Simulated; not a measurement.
## Trial structures of MgPbO2

MgPbO2 was placed in 7 structures, borrowed from other compounds or built from prototypes, and relaxed with PBEsol and then r2SCAN+rVV10 in a PAW code, symmetry kept. Energies are static, from a final single point; gaps are the least over its mesh and special points. The cells were built from prototypes, so some may not be known phases; spin polarisation is off.

```csv
start,ends in,volume (Å³/atom),"energy, r2SCAN+rVV10 (meV/atom)","gap, r2SCAN+rVV10 (eV)",shaken (PBEsol)
LiGaO2 type (No. 166),R-3m,13.14,22,0.65,falls 37 meV
InAgSe2 type (No. 160),R3m,15.96,46,0.92,falls 44 meV
AlCuO2 type (No. 166),R-3m,13.89,217,metal,not tested
GaCuS2 type (No. 122),I-42d,15.88,0,1.51,falls 134 meV
NaAlTe2 type (No. 140),P4/mmm,13.15,708,0.23,falls 706 meV
KCrO2 type (No. 194),P6_3/mmc,13.47,193,0.27,falls 112 meV
MgZrN2 type (No. 141),I4_1/amd,13.85,91,1.16,falls 210 meV
```
Energies count from the lowest cell; the last column tells what a randomly displaced small cell does when relaxed without symmetry, which tests only the distortions that fit it.

Of the symmetric cells the lowest is the one started from GaCuS2 type (No. 122), which ends in I-42d (No. 122), 22 meV an atom below the next (LiGaO2 type (No. 166)). With PBEsol alone and the shaken cells counted, the lowest of the cells computed is the shaken one from MgZrN2 type (No. 141) (Ima2), about 130 meV an atom below the lowest symmetric cell, that from GaCuS2 type (No. 122). Other structures, not tried here, could lie lower.

The falls are PBEsol's, in meV an atom on the shaken cell's own mesh; a cell that falls isn't a minimum, and its place in the table may change once it distorts.

The cells in order of energy (the first three):
- GaCuS2 type (No. 122): I-42d, 15.88 Å³ an atom. Mg is surrounded by 4 O at 1.98 Å; Pb is surrounded by 4 O at 2.42 Å; O is surrounded by 2 Mg at 1.98 Å and 2 Pb at 2.42 Å.
- LiGaO2 type (No. 166): R-3m, 13.14 Å³ an atom. Mg is surrounded by 6 O at 2.19 Å; Pb is surrounded by 6 O at 2.56 Å; O is surrounded by 3 Mg at 2.19 Å and 3 Pb at 2.56 Å.
- InAgSe2 type (No. 160): R3m, 15.96 Å³ an atom. Mg has 4 O at 2.01–2.03 Å; Pb has 4 O at 2.29–2.73 Å; O has 3 Mg at 2.01 Å and 1 Pb at 2.73 Å; O has 1 Mg at 2.03 Å and 3 Pb at 2.29 Å.

The lowest symmetric cell:
```xyz
8
Lattice="-2.5963 2.5963 4.7105 2.5963 -2.5963 4.7105 2.5963 2.5963 -4.7105" Properties=species:S:1:pos:R:3 pbc="T T T"
Mg    0.0000    0.0000    4.7105
Mg    2.5963    0.0000    2.3552
Pb    0.0000    2.5963    2.3552
Pb    0.0000    0.0000    0.0000
O     0.9211    1.2981    5.8881
O     3.8944    1.6752   -1.1776
O     1.6752    1.2981    1.1776
O    -1.2981    0.9211    3.5329
```

Spin-orbit coupling is left out; in compounds of Pb, Bi, Tl or Hg it can lower a gap by up to about 1 eV, split its edges or invert the bands.

Wall time of the runs: r2SCAN+rVV10 single point (7 runs, 4 to 8 atoms), 9.4 to 29 s each on 2 threads; r2SCAN+rVV10 relaxation (7 runs, 4 to 8 atoms), 24 to 84 s each on 2 threads; PBEsol relaxation (13 runs, 4 to 16 atoms), 13 s to 7.3 min each on 2 threads, plus one NVIDIA H100 GPU for 6 of the runs. They ran on 2 threads of AMD EPYC 7R13 (Zen 3), plus one NVIDIA H100 GPU for 6 of the runs. Each time covers all that its run computed. The hosts were shared, and the program was a development build.
